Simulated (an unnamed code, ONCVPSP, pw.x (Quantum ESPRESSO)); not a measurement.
**Equation-of-state test of one ONCV potential (Os (Z = 76))**

* Element: Os (Z = 76)
* Generator: ONCVPSP 4.0.1
* Type: optimised norm-conserving Vanderbilt (ONCV)
* Functional: PBE
* Relativity: scalar-relativistic
* Frozen core: [Kr] 4d10 4f14
* Valence charge: 16
* Reference configuration: 5s2 5p6 5d7 6s1
* Partial waves: 5s+6s: rc 1.60 bohr, ncon 5, nbas 9, qcut 7.6 1/bohr, 2 projectors; 5p: rc 1.90 bohr, ncon 4, nbas 9, qcut 7.1 1/bohr, 1 projector; 5d: rc 2.05 bohr, ncon 4, nbas 9, qcut 8 1/bohr, 1 projector
* Local potential: polynomial inside 1.40 bohr (lpopt 4, dvloc0 6 Ha)
* Core correction: none

Atomic tests: cutoffs needed: 24 Ha and 29 Ha (the cutoffs (Ha) at which the residual kinetic energy of the hardest occupied pseudo-wave falls to 1 and 0.1 mHa per electron); ghost test: no bound ghost flagged; no localised positive-energy state flagged; largest excitation error: +2.0 meV (all-electron minus pseudo) for 5s2 5p6 5d6 6s2, out of 4 test configurations.

Crystal test: fcc Os in pw.x 7.5, no spin, 15³ k-points, Fermi–Dirac smearing 0.01 Ry, cutoffs 70/280 Ry. The reference is all-electron LAPW (unnamed code) with the same functional, mesh and smearing; V0 and B0 come from Birch–Murnaghan fits to the pressures at five volumes. Errors are pseudo minus all-electron; Δ is the rms difference of the E(V) curves that follow from these fits, minima aligned, over ±6 % about the mean V0. Mesh and smearing are coarse, so the numbers serve the comparison and aren't converged zero-temperature values; the lattice is a test structure that the element need not adopt.

| V (Å³/atom) | P all-electron (GPa) | P pseudo (GPa) |
| --- | --- | --- |
| 13.607 | 22.98 | 17.08 |
| 13.965 | 10.88 | 5.39 |
| 14.323 | 0.41 | -4.71 |
| 14.681 | -8.65 | -13.43 |
| 15.039 | -16.48 | -20.95 |

All-electron: a0 = 3.856 Å (V0 = 14.34 Å³/atom), B0 = 387.2 GPa.

Pseudopotential: mean pressure error (GPa): -5.15; a0 (Å): 3.839; a0 error (%): -0.44; B0 error (%): +2.7; Δ (meV/atom): 16.2.

**Question.** At the middle volume, how do free energy and pressure move when the wave cutoff is lowered (ecutrho kept at four times it)?

**Answer.**

| cutoff (Ry) | shift of F (meV/atom) | shift of P (GPa) |
| --- | --- | --- |
| 32 | +2981.8 | -128.53 |
| 42 | +382.7 | -27.80 |
| 56 | +4.9 | -0.79 |

The run at the middle volume (120 k-points, 8 iterations) took about 19 s on one core of a shared host (Intel(R) Xeon(R) 6975P-C, 192 threads, 756 GiB, load 145).
